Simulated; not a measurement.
## Computed properties of Ag2ClF (ordering on rocksalt)

All numbers come from a plane-wave code. Values at 0 K without nuclear motion; no magnetic order is allowed, and the phase may be a hypothetical one.

Structure: Ag2ClF as one 4-atom ordering (R-3m) on the rocksalt lattice, at its r2SCAN minimum. It is trigonal, R-3m (No. 166); conventional cell a = 3.887 Å, c = 15.985 Å, 17.43 Å³ an atom. F has 6 Ag at 2.49 Å; Cl has 6 Ag at 2.75 Å; Ag has 3 F at 2.49 Å and 3 Cl at 2.75 Å.

Relaxed lattice by functional, symmetry kept:
```csv
functional,k mesh,a (Å),c (Å),volume (Å³/atom)
PBE,8×8×8,3.868,17.119,18.49
r2SCAN,8×8×8,3.887,15.985,17.43
```

Band edges at fixed r2SCAN geometry:
```json
{"level": "PBE", "k mesh": "8×8×8", "gap (eV)": "none (overlap 0.03)", "kind": "–", "edges": "–", "least direct gap (eV)": "–", "rough cost": "13 core-seconds"}
{"level": "PBE+SOC", "k mesh": "8×8×8", "gap (eV)": "0", "kind": "–", "edges": "–", "least direct gap (eV)": "–", "rough cost": "70 core-seconds"}
{"level": "r2SCAN", "k mesh": "8×8×8", "gap (eV)": "0.37", "kind": "direct", "edges": "Γ", "least direct gap (eV)": "0.37", "rough cost": "18 core-seconds"}
{"level": "HSE06", "k mesh": "6×6×6", "gap (eV)": "1.43", "kind": "direct", "edges": "Γ", "least direct gap (eV)": "1.43", "rough cost": "10 core-minutes"}
```
All runs use a smearing of 0.02 eV.
Wave cutoffs: 420 eV, 500 eV (r2SCAN).
Points off the special ones are mesh points or PBE's searched band edges, reused at the other levels.
Costs come from shared machines and give only the order; PBE's includes the band path.

With HSE06 the gap is 1.43 eV and direct, at Γ. With PBE+SOC the valence top at Γ–T (0.25 of the way from Γ) and the conduction bottom at F–Γ (0.90 of the way from F) reach the same energy, so the least gap is zero; the least direct gap is 0.04 eV.

The levels disagree on the kind of gap: direct with r2SCAN, HSE06; zero gap with PBE+SOC; no gap with PBE.

Only the levels marked +SOC include spin-orbit coupling.

Gaps or overlaps of about a tenth of an eV are at the limit of these meshes: between the points read a gap can be smaller or closed.
